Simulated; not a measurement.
**Zr₃N₄ at a changed volume: Field gradients at the nuclei**

The cell is a COD entry, relaxed with PBE at fixed cell and then changed (volume scaled by 1.04, ions relaxed).

```
Zr N
1.0
    -3.41435    3.41435    3.41435
     3.41435   -3.41435    3.41435
     3.41435    3.41435   -3.41435
Zr N
6 8
Direct
  0.25000 0.62500 0.37500
  0.37500 0.25000 0.62500
  0.75000 0.87500 0.12500
  0.12500 0.75000 0.87500
  0.62500 0.37500 0.25000
  0.87500 0.12500 0.75000
  0.12804 0.12804 0.12804
  0.87196 0.50000 0.00000
  0.50000 0.00000 0.37196
  0.00000 0.87196 0.50000
  0.37196 0.50000 0.00000
  0.62804 0.62804 0.62804
  0.00000 0.37196 0.50000
  0.50000 0.00000 0.87196
```

Atom numbers follow the list; atoms alike are taken as one site, whose name carries the number of the first.

The numbers come from a DFT calculation (PBE, plane waves and PAW, scalar-relativistic, 420 eV cutoff, Γ-centred 6×6×6 k-points, Fermi–Dirac smearing 0.02 eV).

C_Q = eQV_zz/h, which is 24.18 MHz for Q = 1 b and V_zz = 10²¹ V/m²; η = (V_xx − V_yy)/V_zz. Directions are in the Cartesian axes of the cell vectors above, for the atom listed; none is given where the gradient is under 0.02 or η is above 0.95.

```json
{"site": "Zr", "first atom": "1", "first shell": "8 N at 2.23–2.51 Å", "V_zz (10²¹ V/m²)": "12.79", "η": "0.00", "direction of V_zz (x, y, z)": "1.00 0.00 0.00"}
{"site": "N", "first atom": "7", "first shell": "6 Zr at 2.23–2.51 Å", "V_zz (10²¹ V/m²)": "0.85", "η": "0.00", "direction of V_zz (x, y, z)": "0.58 0.58 0.58"}
```

An axis of threefold or higher order runs through Zr and N, so V_zz lies along it and η is zero.

Without spin–orbit coupling (the program notes it for Zr) the gradients can shift by some per cent, and by up to a factor of two, as the program warns. With a gap of 0.7 eV on this mesh, small gradients can still move by 0.1 × 10²¹ V/m² or more as the k-mesh gets denser.

Cost: the run behind this (14 atoms in its input) took 18 s on 4 threads of Intel Xeon Platinum 8259CL (Skylake/Cascade Lake), with a peak memory of 0.75 GiB. Command: `dft run input.yaml --threads 4 --pin off --max-ram 8192MiB --backend cpu --events-out ev --progress --plain --runs-dir out`. The host was shared, so the time is rough. The program was a development build.
